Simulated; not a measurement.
input.yaml

```yaml
crystal:
  lattice:
    - [2.4835174238, 0.0, 0.0]
    - [0.0, 2.4835174238, 0.0]
    - [0.0, 0.0, 3.5125072995]
  atoms:
    - { symbol: Ni, position: [0.0, 0.0, 0.0], spin: -0.673 }
    - { symbol: Ni, position: [0.5, 0.5, 0.5], spin: -0.673 }
hamiltonian:
  xc: pbe
  pseudopotentials:
    kind: paw
    paw:
      Ni: "pseudopotentials/Ni.paw"
basis:
  ecutwfc: 420
  fft_grid_basis: typed
kpoints:
  mp_grid: { grid: [21, 21, 15], shift: [0, 0, 0] }
magnetization:
  spin_polarized: true
scf:
  occupations: { method: fermi_dirac, width: 0.05 }
output:
  stress: true
```

Output

```
Engine: dft, x86_64-unknown-linux-gnu
Pseudopotentials: kind: paw
Pseudopotential: Ni, paw, valence charge 18, recommended cutoff 420 eV (normal) 
Functional definition: PBE
  parameter kappa = 0.804
  parameter beta = 0.06672455060314922
  exchange = pbe_x(kappa = kappa, mu = beta*pi^2/3)
  correlation = pbe_c(beta = beta)
Crystal: 2 atoms, lattice volume = 21.665 Å³
Basis set: ecut = 420 eV, 403 PW (Γ)
Bands: 23, of which v1, the nominal top of the filled ones, is band 18 counted from 1 (17 counted from 0)
Symmetry: 32 space group operations
Space group: I4/mmm (ITA 139), of the structure as read, at distance tolerance 2.8e-5 Å
Magnetic group: BNS 139.531 (UNI 1191), of the structure as read, at distance tolerance 2.8e-5 Å
k-points: 528 of 6615
Non-local potential: Ni, projectors of the file, l = 0: 3, l = 1: 2, l = 2: 3, l = 3: 1
PAW form: soft (Blöchl's): semilocal exchange-correlation on the pseudo side does not see the compensation charge
PAW one-centre angular grid: Ni, 590 points (default); XC on 64 Gauss nodes
Initial density: superposition of atomic densities (chi_scale 0.1, normalization cell)
Starting moments: Σ|m| = 1.346 μB on 2 of 2 sites
Initial wavefunctions: pseudopotential atomic-orbital guess
Functional: x = pbe(κ = 0.804, μ = 0.2195149727645171), c = pbe(β = 0.06672455060314922)
iter 1 solved again at ethr=2.92e-3 eV; its pass at ethr=3.10e-3 eV (dr2=1.05e0 eV) is discarded
SCF iter   1: F=—  HF=-11677.905696 eV  |F-HF|=—  |Δ(HF+E_count)|=         —  Δρ=8.84e-2 (↑8.84e-2 ↓1.13e-2)  dr2=1.05e0  dr2_m=3.91e-1  M=-1.641 μB ∫|m|=1.741 μB  β_m=0.30  ethr=2.92e-3  ⟨swp⟩=1.0  Hψ=121740  notcnv=0
Mixer restart at iter 1: flushing history
SCF iter   2: F=—  HF=-11677.767023 eV  |F-HF|=—  |Δ(HF+E_count)|=   1.39e-1  Δρ=3.27e-2 (↑2.26e-2 ↓3.27e-2)  dr2=2.69e-2  dr2_m=1.26e-1  M=-1.540 μB ∫|m|=1.658 μB  β_m=0.34  ethr=2.92e-3  ⟨swp⟩=2.0  Hψ=36947  notcnv=0
SCF iter   3: F=—  HF=-11678.438461 eV  |F-HF|=—  |Δ(HF+E_count)|=   6.71e-1  Δρ=2.34e-2 (↑9.18e-3 ↓2.34e-2)  dr2=4.08e-2  dr2_m=3.44e-2  M=-1.477 μB ∫|m|=1.613 μB  β_m=0.59  ethr=7.48e-5  ⟨swp⟩=2.2  Hψ=48791  notcnv=0  defer=82
SCF iter   4: F=—  HF=-11679.316366 eV  |F-HF|=—  |Δ(HF+E_count)|=   8.78e-1  Δρ=1.99e-2 (↑1.99e-2 ↓1.03e-2)  dr2=1.14e-1  dr2_m=6.40e-3  M=-1.334 μB ∫|m|=1.504 μB  β_m=0.79  ethr=7.48e-5  ⟨swp⟩=2.4  Hψ=47227  notcnv=0  defer=89
SCF iter   5: F=—  HF=-11679.446127 eV  |F-HF|=—  |Δ(HF+E_count)|=   1.30e-1  Δρ=4.78e-3 (↑4.78e-3 ↓3.60e-3)  dr2=8.98e-3  dr2_m=1.35e-4  M=-1.282 μB ∫|m|=1.460 μB  β_m=0.90  ethr=7.48e-5  ⟨swp⟩=2.0  Hψ=44816  notcnv=0  defer=140
SCF iter   6: F=—  HF=-11679.454933 eV  |F-HF|=—  |Δ(HF+E_count)|=   8.81e-3  Δρ=4.42e-4 (↑4.31e-4 ↓4.42e-4)  dr2=7.51e-5  dr2_m=3.40e-7  M=-1.270 μB ∫|m|=1.451 μB  β_m=0.90  ethr=2.49e-5  ⟨swp⟩=2.0  Hψ=43138  notcnv=0  defer=158
SCF iter   7: F=—  HF=-11679.454933 eV  |F-HF|=—  |Δ(HF+E_count)|=   1.36e-7  Δρ=6.30e-4 (↑6.30e-4 ↓1.48e-4)  dr2=7.33e-5  dr2_m=1.47e-5  M=-1.269 μB ∫|m|=1.450 μB  β_m=0.90  ethr=2.09e-7  ⟨swp⟩=2.0  Hψ=38168  notcnv=0  defer=158
SCF iter   8: F=—  HF=-11679.454952 eV  |F-HF|=—  |Δ(HF+E_count)|=   1.87e-5  Δρ=6.36e-5 (↑6.36e-5 ↓3.14e-5)  dr2=1.11e-6  dr2_m=5.91e-8  M=-1.268 μB ∫|m|=1.449 μB  β_m=0.89  ethr=2.03e-7  ⟨swp⟩=2.1  Hψ=33052  notcnv=0  defer=158
SCF iter   9: F=—  HF=-11679.454952 eV  |F-HF|=—  |Δ(HF+E_count)|=   2.97e-7  Δρ=7.62e-6 (↑7.62e-6 ↓2.45e-6)  dr2=1.32e-8  dr2_m=1.56e-9  M=-1.268 μB ∫|m|=1.449 μB  β_m=0.94  ethr=3.09e-9  ⟨swp⟩=2.1  Hψ=36628  notcnv=0  defer=158
SCF iter  10: F=-11679.454952 eV  HF=-11679.454952 eV  |F-HF|=2.91e-9  |Δ(HF+E_count)|=   9.15e-9  Δρ=4.05e-6 (↑4.05e-6 ↓1.38e-6)  dr2=3.82e-9  dr2_m=3.91e-10  M=-1.268 μB ∫|m|=1.449 μB  ethr=3.67e-11  ⟨swp⟩=2.1  Hψ=83276  notcnv=0
SCF 1 converged in 10 iterations: F = -11679.454952 eV  dr2 = 3.82e-9
SCF converged after 10 iterations
Magnetization: -1.2677 μB (17.3662 up, 18.6338 down)
Absolute magnetization: 1.4506 μB (∫|ρ↑−ρ↓|, with the PAW one-centre terms)
Spin contamination: 0.0140 ħ² per cell (⟨S²⟩ above its minimum at these occupations)
Per-site moments (μB) at R_I (Å): [(-0.6726026103249878, 1.0244509373175001), (-0.6726026103249874, 1.0244509373175001)]
Free energy (F): -11679.454952 eV
Harris-Foulkes:  -11679.454952 eV  (|F-HF|=2.91e-9)
Internal energy: -11679.426711 eV  (E = F + TS)
E sigma→0 (E₀):  -11679.440832 eV
Entropy (-TS):   -0.028241 eV (-14.120 meV/atom)
Fermi energy:    18.289345 eV
--- Per-component energies (eV) ---
  E_band       = -565.341905
  E_kinetic    = 564.374170
  E_local      = -6859.491871  (includes V_loc(G=0)·N_el)
  E_nonlocal   = 1270.960341
  E_hartree    = 2863.733192
  E_xc         = -169.697308
  E_vxc        = -218.831486  (∫ρ·V_xc dr)
  E_paw        = -3259.139379  (= ΣΔE_a)
  E_vpaw       = -1049.813886  (= ΣTr[D̂ρ^β])
  E_aug_tail   = 0.001131  (compensation charges beyond the density's cutoff)
  E_ewald      = -6090.166988
  E_smearing   = -0.028241  (= −TS)
  E_closure    = -0.000000  (closes the sum)
  Σ components = -11679.454952   (vs F -11679.454952, Δ=0.00e0)
--- Stress (GPa, compression-positive) ---
        1.093784      -0.000000       0.000000
       -0.000000       1.093784       0.000000
        0.000000       0.000000       1.168103
  P = ⅓ Tr σ = 1.1186 GPa (11.186 kbar)
```

Timing: the PBE equation of state behind this (2 atoms in its input) took 57 s on one thread (processor not recorded). The program was a development build.
